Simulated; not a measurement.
# LuTe (rocksalt): a single-point run

Wanted: a converged single-point run for LuTe (rocksalt), and a check of what comes out. The structure is shown as the input types it.

Method: DFT PBE, scalar-relativistic, plane waves, PAW.

1 further run of the same task is left out (for a known fault of the program).

### Step 1. The starting structure

It takes space group Fm-3m (No. 225, cubic). Conventional cell: a = 5.961 Å, b = 5.961 Å, c = 5.961 Å, α = 90.00°, β = 90.00°, γ = 90.00°. Around Lu (site symmetry m-3m) lie 6 Te at 2.98 Å. Around Te (site symmetry m-3m) lie 6 Lu at 2.98 Å.

Structure file:

```cif
data_structure
_symmetry_space_group_name_H-M 'Fm-3m'
_symmetry_Int_Tables_number 225
_cell_length_a 5.9610
_cell_length_b 5.9610
_cell_length_c 5.9610
_cell_angle_alpha 90.000
_cell_angle_beta 90.000
_cell_angle_gamma 90.000
_cell_volume 211.82
loop_
_atom_site_label
_atom_site_type_symbol
_atom_site_symmetry_multiplicity
_atom_site_Wyckoff_symbol
_atom_site_fract_x
_atom_site_fract_y
_atom_site_fract_z
_atom_site_occupancy
Lu1 Lu 4 b 0.50000 0.00000 0.00000 1
Te1 Te 4 a 0.00000 0.00000 0.00000 1
```

### Step 2. Input and run

Contents of input.yaml:

```yaml
crystal:
  lattice:
    - [0.0, 2.9804994433, 2.9804994433]
    - [2.9804994433, 0.0, 2.9804994433]
    - [2.9804994433, 2.9804994433, 0.0]
  atoms:
    - { symbol: Lu, position: [0.5, 0.5, 0.5] }
    - { symbol: Te, position: [0.0, 0.0, 0.0] }
basis:
  ecutwfc: 420
  ecutrho_ratio: 4
kpoints:
  mp_grid: { grid: [8, 8, 8] }
hamiltonian:
  xc: pbe
scf:
  occupations: { method: gaussian, width: 0.05 }
  mixing: { algorithm: anderson, beta: 0.005, ndim: 1 }
  max_iter: 100
output:
  forces: true
  stress: true
```

The run is started by

```bash
> dft run input.yaml --threads 4 --pin off --max-ram 6144MiB --backend cpu --events-out ev --progress --plain --runs-dir out
```

What happens when this is run?

This run ends as converged. That alone doesn't make the input a sound one.

In the input, scf.mixing.algorithm is anderson; scf.mixing.beta is 0.005; scf.mixing.ndim is 1. What could go wrong: mixing too weak. The residual crept for many cycles and then fell at once, which so weak a step can't do by itself: the program changed its mixing. Several mixing settings were changed at once, so this run can't tell how much each is to blame.

The test: delete scf.mixing.algorithm, scf.mixing.beta and scf.mixing.ndim (the default then holds).

Of two timed runs behind this (inputs of 2 atoms), the shorter took 0.99 s of wall time and the longer 4 s, on 4 threads of Intel Xeon Platinum 8259CL (Skylake/Cascade Lake). For example: PBE single point, 0.99 s. The hosts were shared, so the times are rough. The program was a development build.
